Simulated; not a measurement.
An ordered 8-atom cell of AlB3P4 on the zincblende lattice (I-42m), relaxed with r2SCAN: space group I-42m (No. 121), tetragonal; a = 4.797 Å, c = 9.541 Å in the conventional setting, 13.72 Å³ an atom. B has 4 P at 2.03 Å; P has 3 B at 1.98–2.03 Å and 1 Al at 2.27 Å; B has 4 P at 1.98 Å; Al has 4 P at 2.27 Å. The primitive cell holds 8 atoms in 109.77 Å³. Values at 0 K without nuclear motion; spin polarisation is off, and the phase may be a hypothetical one.

Computed values: HSE06 (4×4×4) gives a least gap of 1.63 eV, with the direct gap within 0.05 eV of it. r2SCAN's ε∞ is 9.17.

(1) What is the density?

(2) At what wavelength does absorption set in by HSE06, excitons left aside?

(3) What refractive index and reflectivity at normal incidence follow, below the gap and above the phonons?

Answers

(1) The cell holds 3 B, 4 P, 1 Al: M = 3×10.810 + 4×30.974 + 1×26.982 = 183.31 u in V = 109.77 Å³. ρ = 1.66054 × M/V = 1.66054 × 183.31/109.77 = 2.773 g/cm³, for the static r2SCAN lattice.

(2) λ = 1239.84 eV nm/E: 761 nm for the least gap.

(3) n = √9.17 = 3.028; R = ((n − 1)/(n + 1))² = (2.028/4.028)² = 25.4 % a face.

The meshes of the hybrids are coarse, so their gaps aren't converged to the digits shown.

Timing: 5 timed runs behind this (inputs of 8 atoms) took 8.2 s to 2.6 min of wall time each (median 40 s), on 4 threads of Arm Neoverse V2. Of these: r2SCAN relaxation, 32 s; HSE06 single point, 66 s. This isn't a like-for-like benchmark. The hosts were shared with other jobs. The program was a development build.
